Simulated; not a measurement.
Method: DFT PBE, scalar-relativistic, plane waves, PAW. Several structures of MgSi4N were relaxed, and the powder pattern of one of them was computed from 10° to 70° in 2θ (λ = 1.5406 Å; lines under 1 % are left out).

Cu Kα1 powder pattern (kinematic, no thermal factors).
2θ (°) (relative intensity): 17.32 (12), 19.59 (2), 22.37 (85), 26.27 (44), 33.48 (10), 35.05 (7), 39.09 (90), 39.79 (76), 40.47 (100), 41.91 (4), 43.69 (2), 45.66 (38), 46.12 (24), 46.66 (41), 49.26 (2), 50.13 (34), 52.96 (4), 53.51 (30), 54.05 (4), 55.75 (14), 57.73 (5), 59.16 (3), 62.14 (28), 64.31 (3), 65.10 (2), 65.59 (4), 67.63 (5)

Question: Which structure gives it?
A.

```cif
data_structure
_symmetry_space_group_name_H-M 'F-43m'
_symmetry_Int_Tables_number 216
_cell_length_a 7.0469
_cell_length_b 7.0469
_cell_length_c 7.0469
_cell_angle_alpha 90.000
_cell_angle_beta 90.000
_cell_angle_gamma 90.000
_cell_volume 349.93
loop_
_atom_site_label
_atom_site_type_symbol
_atom_site_symmetry_multiplicity
_atom_site_Wyckoff_symbol
_atom_site_fract_x
_atom_site_fract_y
_atom_site_fract_z
_atom_site_occupancy
Mg1 Mg 4 a 0.00000 0.00000 0.00000 1
Si1 Si 16 e 0.62449 0.12449 0.12449 1
N1 N 4 c 0.25000 0.25000 0.25000 1
```

B.

```cif
data_structure
_symmetry_space_group_name_H-M 'P6/mmm'
_symmetry_Int_Tables_number 191
_cell_length_a 4.2479
_cell_length_b 4.2479
_cell_length_c 5.5821
_cell_angle_alpha 90.000
_cell_angle_beta 90.000
_cell_angle_gamma 120.000
_cell_volume 87.23
loop_
_atom_site_label
_atom_site_type_symbol
_atom_site_symmetry_multiplicity
_atom_site_Wyckoff_symbol
_atom_site_fract_x
_atom_site_fract_y
_atom_site_fract_z
_atom_site_occupancy
Mg1 Mg 1 b 0.00000 0.00000 0.50000 1
Si1 Si 4 h 0.33333 0.66667 0.78872 1
N1 N 1 a 0.00000 0.00000 0.00000 1
```

C.

```cif
data_structure
_symmetry_space_group_name_H-M 'Cmmm'
_symmetry_Int_Tables_number 65
_cell_length_a 4.3082
_cell_length_b 10.2313
_cell_length_c 4.5271
_cell_angle_alpha 90.000
_cell_angle_beta 90.000
_cell_angle_gamma 90.000
_cell_volume 199.55
loop_
_atom_site_label
_atom_site_type_symbol
_atom_site_symmetry_multiplicity
_atom_site_Wyckoff_symbol
_atom_site_fract_x
_atom_site_fract_y
_atom_site_fract_z
_atom_site_occupancy
Mg1 Mg 2 d 0.00000 0.00000 0.50000 1
Si1 Si 4 i 0.00000 0.87304 0.00000 1
Si2 Si 4 f 0.75000 0.75000 0.50000 1
N1 N 2 b 0.50000 0.00000 0.00000 1
```

D.

```cif
data_structure
_symmetry_space_group_name_H-M 'P-43m'
_symmetry_Int_Tables_number 215
_cell_length_a 4.8989
_cell_length_b 4.8989
_cell_length_c 4.8989
_cell_angle_alpha 90.000
_cell_angle_beta 90.000
_cell_angle_gamma 90.000
_cell_volume 117.57
loop_
_atom_site_label
_atom_site_type_symbol
_atom_site_symmetry_multiplicity
_atom_site_Wyckoff_symbol
_atom_site_fract_x
_atom_site_fract_y
_atom_site_fract_z
_atom_site_occupancy
Mg1 Mg 1 a 0.00000 0.00000 0.00000 1
Si1 Si 4 e 0.71490 0.71490 0.71490 1
N1 N 1 b 0.50000 0.50000 0.50000 1
```

Answer: C. Its strongest line, at 2θ = 40.47°, has d = λ/(2 sin θ) = 2.227 Å and is the (0 4 1) reflection of the conventional Cmmm cell with a = 4.308 Å, b = 10.231 Å, c = 4.527 Å. The others have their strongest lines at 42.5° (A); 42.5° (B); 31.6° (D).

The cells needn't be stable.
